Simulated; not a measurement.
Elements on the sites of an ideal rock salt lattice, at a guessed lattice constant:

```
N V Nb
1.0
    -4.36870   -4.36870    0.00000
     0.00000    4.36870    4.36870
    -4.36870    4.36870   -4.36870
N V Nb
12 6 6
Direct
  0.16667 0.33333 0.83333
  0.66667 0.33333 0.83333
  0.50000 0.50000 0.50000
  0.00000 0.50000 0.50000
  0.33333 0.66667 0.16667
  0.83333 0.66667 0.16667
  0.16667 0.83333 0.83333
  0.66667 0.83333 0.83333
  0.50000 0.00000 0.50000
  0.00000 0.00000 0.50000
  0.33333 0.16667 0.16667
  0.83333 0.16667 0.16667
  0.50000 0.00000 0.00000
  0.83333 0.16667 0.66667
  0.33333 0.16667 0.66667
  0.00000 0.50000 0.00000
  0.83333 0.66667 0.66667
  0.33333 0.66667 0.66667
  0.00000 0.00000 0.00000
  0.66667 0.33333 0.33333
  0.16667 0.33333 0.33333
  0.50000 0.50000 0.00000
  0.66667 0.83333 0.33333
  0.16667 0.83333 0.33333
```

Cell and atoms were relaxed without symmetry on coarser meshes and computed once more. Theory: DFT PBE, scalar-relativistic, plane waves, PAW.

Plane waves to 420 eV, a k mesh through Γ of 6×6×5 on the computed 24-atom cell and Gaussian smearing (0.10 eV); no spin polarisation.

The relaxation ran on 3×3×2 (shifted) and then 4×4×3 k points with a smearing of 0.1 eV, from sites shaken by 0.02 Å.

Task: What does the relaxation give?

Result: A volume of 9.86 Å³/atom and no gap on the mesh. It lies 0.97 eV/atom below the elements' standard states (static lattices, no corrections for gases). The atoms leave their sites by 0.17 Å (root mean square) and 0.32 Å at most, and the cell stretches by up to 0.4 % at fixed volume.

```xyz
24
Lattice="-4.2895 -4.2935 0.0071 0.0079 4.2786 4.2975 -4.2685 4.2796 -4.3065" Properties=species:S:1:pos:R:3 pbc="T T T"
N    -4.2248    4.2533   -2.1139
N    -6.3062    2.1379   -2.2008
N    -4.3542    2.2217   -0.0416
N    -2.2893    4.3016   -0.0203
N    -2.0698    2.1560    2.1483
N    -4.3023   -0.0968    2.1369
N    -4.2532    6.4221    0.0686
N    -6.4290    4.1985    0.1129
N    -4.3780    4.3222    2.0134
N    -6.4565    2.2666    2.0371
N    -2.1490   -0.1238    0.0361
N    -4.1430   -2.1322    0.1206
V    -6.2619    6.2385   -0.1651
V    -6.4767    0.1891   -2.0431
V    -4.0665    2.0036   -2.0208
V    -8.3599    2.0436   -1.9889
V    -6.4624    2.0179   -0.1313
V    -4.5125    4.4420   -0.1356
Nb   -4.2823   -4.2442    0.0195
Nb   -4.3583   -0.0151   -0.0776
Nb   -2.1037    2.1384   -0.0456
Nb   -6.4102    4.2468   -2.1005
Nb   -4.3523    2.1606    2.1876
Nb   -2.1894    4.3447    2.1794
```

Cost: 2 runs of about 27 core-minutes in all (earlier runs that led there not counted), on Arm Neoverse V2 (shared hosts).